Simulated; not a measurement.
## Structure relaxation of TlRhSe₃

These are results of an electronic-structure code, DFT PBE, scalar-relativistic, plane waves, PAW, not measurements. Cutoff 420 eV, Γ-centred k mesh, Gaussian smearing, no spin polarisation in the final step.

TlRhSe₃ was placed on the cubic perovskite structure type (Pm-3m, No. 221), with Tl in place of Sr, Rh in place of Ti, Se in place of O, at a guessed volume.

```yaml
crystal:
  lattice:
    - [4.84926, 0.00000, 0.00000]
    - [0.00000, 4.84926, 0.00000]
    - [0.00000, 0.00000, 4.84926]
  atoms:
    - { symbol: Tl, position: [0.00000, 0.00000, 0.00000] }
    - { symbol: Rh, position: [0.50000, 0.50000, 0.50000] }
    - { symbol: Se, position: [0.00000, 0.50000, 0.50000] }
    - { symbol: Se, position: [0.50000, 0.00000, 0.50000] }
    - { symbol: Se, position: [0.50000, 0.50000, 0.00000] }
```

Cell and atoms relax at zero pressure; the relaxation can't lower the symmetry of the start. After a coarse first stage the cell is made exact in the group found at 0.06 Å.

Energies over the elements count from the elements' standard structures at the same level, with no empirical corrections.

Q: Describe the relaxed structure.

A: It keeps Pm-3m (No. 221). The result still has the cubic perovskite structure. Conventional cell: a = 4.989 Å. Tl has 12 Se at 3.53 Å; around Rh lie 6 Se at 2.49 Å; around Se lie 2 Rh at 2.49 Å.

```xyz
5
Lattice="4.9892 0.0000 0.0000 0.0000 4.9892 0.0000 0.0000 0.0000 4.9892" Properties=species:S:1:pos:R:3 pbc="T T T"
Tl    0.0000    0.0000    0.0000
Rh    2.4946    2.4946    2.4946
Se    0.0000    2.4946    2.4946
Se    2.4946    0.0000    2.4946
Se    2.4946    2.4946    0.0000
```

Q: What are its volume, energy, density and gap?

A: The volume per atom is 24.84 Å³ and the density is 7.28 g/cm³. The energy over the elements is 0.12 eV/atom and the gap on the 8×8×8 mesh is 0 eV (a metal).

The final run used a 8×8×8 mesh on its 5-atom cell and 0.10 eV smearing. For metals, differences of a few meV/atom aren't resolved. Spin–orbit coupling is left out. Symmetry constrained the relaxation, so the result can be a saddle point.

Cost: 3 runs of about 1.1 core-minutes in all, on Arm Neoverse V1 (shared hosts).